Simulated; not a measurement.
The calculation used an electronic-structure code, DFT PBE, scalar-relativistic, plane waves, PAW. All cells share a 420 eV cutoff and Γ-centred k meshes spaced at most about 0.3 Å⁻¹ (about 0.25 or finer for metals, 2π included). No spin polarisation.

All energies are static (0 K, no zero-point motion).

Compare these two cells of CaPtS₃, each relaxed at this level.

A.

```
Ca Pt S
1.0
     4.76862    0.00000    0.00000
     0.00000    4.76862    0.00000
     0.00000    0.00000    4.76862
Ca Pt S
1 1 3
Direct
  0.50000 0.50000 0.50000
  0.00000 0.00000 0.00000
  0.50000 0.00000 0.00000
  0.00000 0.50000 0.00000
  0.00000 0.00000 0.50000
```

B.

```
Ca Pt S
1.0
     3.50935    2.02613    4.58462
    -3.50935    2.02613    4.58462
     0.00000   -4.05225    4.58462
Ca Pt S
2 2 6
Direct
  0.75000 0.75000 0.75000
  0.25000 0.25000 0.25000
  0.50000 0.50000 0.50000
  0.00000 0.00000 0.00000
  0.85669 0.25000 0.64331
  0.64331 0.85669 0.25000
  0.25000 0.64331 0.85669
  0.14331 0.75000 0.35669
  0.35669 0.14331 0.75000
  0.75000 0.35669 0.14331
```

Question: Which form is favoured at zero pressure, and by what margin per atom?

Answer: B is lower, by 0.32 eV/atom. A has the cubic perovskite type, space group Pm-3m (No. 221), 21.7 Å³/atom and no gap on its mesh; B has space group R-3c (No. 167), 19.6 Å³/atom and no gap. Counting S atoms around Ca and Pt (those within 1.25 times the shortest such distance or 1.15 times the sum of covalent radii, 1.27 where that leaves under three; a plus sign parts nearer from farther groups; the shortest distance is added where it exceeds 1.18 times the sum of covalent radii), A has Ca 12 from 3.4 Å, Pt 6 and B has Ca 3+6, Pt 6. The denser one is the lower, and pressure would at first widen the difference. In A, Ca is surrounded by 12 S at 3.37 Å; around Pt lie 6 S at 2.38 Å; around S lie 2 Pt at 2.38 Å, 4 Ca at 3.37 Å and 8 S at 3.37 Å. In B, Ca is surrounded by 3 S at 2.76 Å, 6 S at 3.15 Å and 2 Pt at 3.44 Å; Pt has 6 S at 2.45 Å and 2 Ca at 3.44 Å; around S lie 2 Pt at 2.45 Å, 1 Ca at 2.76 Å, 4 S at 3.15 Å and 2 Ca at 3.15 Å. Both come from invented guesses.

These runs have no spin–orbit coupling, which can matter for Pt. Cells relaxed within their symmetry can be saddle points.
